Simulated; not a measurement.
# Cs2PdBr6 with different potentials

System: Cs$_{2}$PdBr$_{6}$, a cell derived from the structure in space group 225 by a strain and random displacements, 9 atoms in the cell.

```
Cs Pd Br
1.0
     0.03925    5.36092    5.25696
     5.27446    0.08694    5.20927
     5.29675    5.33551    0.06465
Cs Pd Br
2 1 6
Direct
  0.19810 0.21740 0.73620
  0.70726 0.72804 0.22783
  0.95530 0.96937 0.48005
  0.72073 0.19726 0.71573
  0.21253 0.71758 0.25282
  0.18374 0.72998 0.72230
  0.72687 0.20037 0.23906
  0.19620 0.19560 0.25041
  0.73333 0.73406 0.71951
```

All runs use PBE; k-mesh 2×2×2 Γ-centred; Fermi–Dirac smearing of 0.15 eV; no spin polarisation; no spin–orbit coupling. The program's pressures include its basis correction.

```json
{"run": "unnamed code hand-made PAW, 680 eV", "pressure (GPa)": "3.26", "Fz on Br9 (eV/Å)": "-1.336"}
{"run": "built-in PAW soft set 1, 420 eV", "pressure (GPa)": "3.26", "Fz on Br9 (eV/Å)": "-1.336"}
{"run": "built-in PAW hard set, 700 eV", "pressure (GPa)": "3.26", "Fz on Br9 (eV/Å)": "-1.334"}
```

What does the all-electron calculation give for these quantities?

All-electron LAPW, inner shells by Dirac's equation: pressure 3.26 GPa, Fz on Br9 -1.336 eV/Å. All forces:

```tsv
atom	Fx (eV/Å)	Fy (eV/Å)	Fz (eV/Å)
Cs1	-0.100	0.093	0.024
Cs2	-0.021	0.162	-0.098
Pd3	-0.580	0.424	0.441
Br4	0.653	-0.179	0.106
Br5	-0.060	-0.232	-0.035
Br6	0.007	0.293	0.104
Br7	0.093	-0.196	0.019
Br8	0.068	-0.158	0.774
Br9	-0.061	-0.208	-1.336
```

The k-mesh is coarse, so these values belong to this mesh and can lie far from the converged ones.
